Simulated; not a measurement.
## Stability checks on a candidate for ZnCl2

It was reached by relaxing an invented guess, and it needn't be the stable form of this composition.

Level of theory: DFT PBE, scalar-relativistic, plane waves, PAW. The final run on the 6-atom cell used 420 eV, a Γ-centred 4×4×4 mesh, 0.02 eV smearing and no spin polarisation.

Space group Fd-3m:1 (No. 227). a = 10.542 Å, b = 10.542 Å, c = 10.542 Å, α = 90.00°, β = 90.00°, γ = 90.00°
| atom | site | symmetry | x | y | z |
| --- | --- | --- | --- | --- | --- |
| Zn | 8a | -43m | 0.5000 | 0.0000 | 0.5000 |
| Cl | 16c | .-3m | 0.6250 | 0.8750 | 0.3750 |

Energies over the elements count from the elements' standard structures at the same level (Cl₂ as a molecule), with no fitted energy shifts.

Problem. These tests were run: energy against the elements; phonons at Γ. What do they show?

Solution.

```tsv
test	result
energy against the elements	−1.033 eV/atom
phonons at Γ	imaginary modes down to 71i cm⁻¹
```

It fails one test: phonons at Γ. So it isn't even a local minimum.

The run for the phonons used a 4×4×4 k mesh.

Wall-clock times, where recorded: PBE single point (6 atoms), 5.5 s; PBE cell relaxation (2 runs, 6 atoms), 31 to 45 s each; PBE phonon run, 5.5 min. They ran on one thread of Intel Xeon Platinum 8259CL (Skylake/Cascade Lake). Each time covers all that its run computed. The hosts were shared, and the program was a development build.
